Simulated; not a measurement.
All cells: G0W0@PBE, full frequency by contour deformation, all-electron datasets in plane waves (scalar-relativistic, Gaussian nuclei); response cutoff 200 eV, empty bands to 200 eV, primitive cells on a 4×4×4 mesh, no spin-orbit coupling. Band edges are those of the mesh. The mesh is coarse, the sums aren't at the basis limit and many cells are compressed or hypothetical, so the values aren't those of the ambient crystals.

Q: Order these cells by the electronic dielectric constant on this mesh, smallest first.
A.
```
Si O
1.0
     0.00000    2.19538    2.19538
     2.19538    0.00000    2.19538
     2.19538    2.19538    0.00000
Si O
1 2
Direct
  0.00000 0.00000 0.00000
  0.25000 0.25000 0.25000
  0.75000 0.75000 0.75000
```
B.
```
CELL_PARAMETERS angstrom
0.00000 2.10370 2.10370
2.10370 0.00000 2.10370
2.10370 2.10370 0.00000
ATOMIC_POSITIONS crystal
Si 0.00000 0.00000 0.00000
C 0.25000 0.25000 0.25000
```
C.
```
CELL_PARAMETERS angstrom
0.00000 2.22915 2.22915
2.22915 0.00000 2.22915
2.22915 2.22915 0.00000
ATOMIC_POSITIONS crystal
O 0.00000 0.00000 0.00000
Li 0.25000 0.25000 0.25000
Li 0.75000 0.75000 0.75000
```
D.
```
CELL_PARAMETERS angstrom
0.00000 2.93000 2.93000
2.93000 0.00000 2.93000
2.93000 2.93000 0.00000
ATOMIC_POSITIONS crystal
Bi 0.00000 0.00000 0.00000
F 0.25000 0.25000 0.25000
F 0.50000 0.50000 0.50000
F 0.75000 0.75000 0.75000
```

A: C (2.8), A (3.9), D (4.6), B (8.7).

Model cells at fixed atoms, which needn't be the relaxed known crystals. Coarse meshes can put the dielectric constant off by a tenth and more.
